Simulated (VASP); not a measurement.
The system is ZrO2, a slab with vacuum.

```
Zr O
1.0
     3.13090    0.00000    0.00000
    -1.56545    2.71144    0.00000
     0.00000    0.00000   29.69126
Zr O
1 2
Direct
  0.33333 0.66667 0.30312
  0.66667 0.33333 0.34205
  0.66667 0.33333 0.26419
```

The cell was built by a generator and needn't be a form met in nature.

Base run:

```yaml
Program: VASP 6.6.1
Functional: r2SCAN
Potentials_or_basis: VASP PAW PBE potentials, release 64 (Zr_sv, O)
Cutoff: 520 eV
k_mesh: 12 × 12 × 1
Occupations: gaussian, width 0.01 eV
Spin: no spin polarisation
```

Its results: band gap on the k mesh 2.13 eV, indirect (least direct gap 2.25 eV); largest force 0.022 eV/Å.

**Question.** The run is repeated on the same cell with these changes: functional from r2SCAN to PBE. What comes out?

**Answer.** Band gap on the k mesh 1.72 eV, indirect (least direct gap 1.83 eV); largest force 0.338 eV/Å.

r2SCAN gives the wider gap, since meta-GGAs in the generalised Kohn-Sham scheme recover part of the derivative discontinuity.

Caveats: the PAW data sets were made with another functional, which shifts forces and pressure a little (some runs).

A k mesh can miss the band edges.

Wall-clock times with 3 atoms in the input: PBE single point, 86 s; r2SCAN single point, 4.4 min. They ran on one MPI rank of Intel Xeon 6975P-C (Granite Rapids). Launch command: `mpirun -np 1 vasp_std > vasp.out`. This isn't a like-for-like benchmark. The hosts were shared, so the times are rough.
